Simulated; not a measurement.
**How far is PAW off for Cs3Bi?**

```
Bi Cs
1.0
     0.00000    4.75354    4.75354
     4.75354    0.00000    4.75354
     4.75354    4.75354    0.00000
Bi Cs
1 3
Direct
  0.00000 0.00000 0.00000
  0.50000 0.50000 0.50000
  0.25000 0.25000 0.25000
  0.75000 0.75000 0.75000
```

Atoms are numbered in the order listed.

The cell was built from the D03 type and relaxed in the same program, and has space group Fm-3m; it needn't be a known or the stable phase.

No spin–orbit coupling, which matters for the heavy atoms here.

Levels of theory: DFT, PBE, PAW with the program's default frozen-core files, scalar-relativistic; DFT, PBE, all-electron PAW with datasets made for the crystal, scalar-relativistic; DFT, PBE, all-electron LAPW, scalar-relativistic.

For PAW: a Γ-centred 7×7×7 k mesh, Fermi–Dirac smearing of 0.08 eV, cutoff 420 eV, no spin polarisation. The crystal-made all-electron datasets (AE datasets) take a cutoff of 240 eV at this cell. LAPW targets a basis error of 0.5 meV/atom. The runs share mesh, smearing and spin set-up. Plane-wave (PAW) pressures include the program's estimate of the Pulay term.

Stress and pressure are positive in compression.

Levels count from the top of the valence band.

```csv
quantity,PAW,AE datasets,LAPW
pressure (GPa),0.02,0.02,0.02
band gap (eV),0.215,0.215,0.215
highest filled level at X (eV),0.000,0.000,0.000
lowest empty level at X (eV),1.141,1.141,1.141
highest filled level at U (eV),-0.173,-0.173,-0.173
lowest empty level at U (eV),1.461,1.461,1.461
highest filled level at Γ (eV),-0.337,-0.337,-0.337
lowest empty level at Γ (eV),0.215,0.215,0.215
```

PAW's pressure differs from the LAPW value by about 0.01 GPa or less.

Time and hardware: 3 timed runs behind this (inputs of 4 atoms) took 38 to 61 s of wall time each, on one thread (processor not recorded). Launch command: `dft run input.yaml --threads 1 --pin off --max-ram 3072MiB --backend cpu --events-out ev --progress --plain --runs-dir out`. The program was a development build.
